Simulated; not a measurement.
Computed with DFT PBE, scalar-relativistic, plane waves, PAW. All cells share a 420 eV cutoff and Γ-centred k meshes spaced at most about 0.3 Å⁻¹ (about 0.25 or finer for metals, 2π included). No spin polarisation in the final relaxations.

These are static total energies at zero pressure.

Two relaxed structures of HfSc₂N₂:

A.

```xyz
5
Lattice="-2.6527 2.6527 2.7883 2.6527 -2.6527 2.7883 2.6527 2.6527 -2.7883" Properties=species:S:1:pos:R:3 pbc="T T T"
Hf    0.0000    0.0000    2.7883
Sc    2.6527    0.0000    1.3941
Sc    0.0000    2.6527    1.3941
N     0.0000    0.0000    0.6896
N     0.0000    0.0000    4.8869
```

B.

```xyz
5
Lattice="-1.7821 1.7821 5.3259 1.7821 -1.7821 5.3259 1.7821 1.7821 -5.3259" Properties=species:S:1:pos:R:3 pbc="T T T"
Hf    0.0000    0.0000    0.0000
Sc    0.0000    1.7821    2.6630
Sc    1.7821    0.0000    2.6630
N     0.0000    0.0000    4.0175
N     0.0000    0.0000    6.6343
```

Task: Which is lower in energy, and by how much?

Result: B is lower, by 288 meV/atom. A has space group I4/mmm (No. 139), 15.7 Å³/atom and no gap on its mesh; B has the ThCr2Si2 type, space group I4/mmm (No. 139), 13.5 Å³/atom and no gap. Counting N atoms around Hf and Sc (those within 1.25 times the shortest such distance or 1.15 times the sum of covalent radii; a plus sign parts nearer from farther groups), A has Hf 2, Sc 4+4 and B has Hf 8, Sc 4. A holds N–N pairs (shortest 1.38 Å); in B the shortest N–N distance is 2.62 Å. The denser one is the lower, and pressure would at first widen the difference. In A, Hf is surrounded by 2 N at 2.10 Å and 8 Sc at 3.00 Å; Sc has 4 N at 2.74 Å, 2 Sc at 2.79 Å, 4 Hf at 3.00 Å and 4 N at 3.37 Å; around N lie 1 N at 1.38 Å, 1 Hf at 2.10 Å and 4 Sc at 2.74 Å. In B, around Hf lie 8 N at 2.84 Å and 8 Sc at 3.20 Å; Sc has 4 N at 2.24 Å, 4 Sc at 2.52 Å and 4 Hf at 3.20 Å; around N lie 4 Sc at 2.24 Å, 1 N at 2.62 Å and 4 Hf at 2.84 Å. Both come from invented guesses. A third cell relaxed alike, in P-3m1, lies 0.56 eV/atom below the lower of the two.

Spin–orbit coupling, which can matter for Hf, is left out. Cells relaxed within their symmetry can be saddle points.

Run times: 3 of the runs behind this (PBE cell relaxation; inputs of 5 atoms) needed 63 s to 4.2 min of wall time each, on one thread of Arm Neoverse V2. Launch command: `dft run input.yaml --threads 1 --pin off --max-ram 2560MiB --backend cpu --events-out ev --progress --plain --runs-dir out`. The hosts were shared with other jobs. The program was a development build.
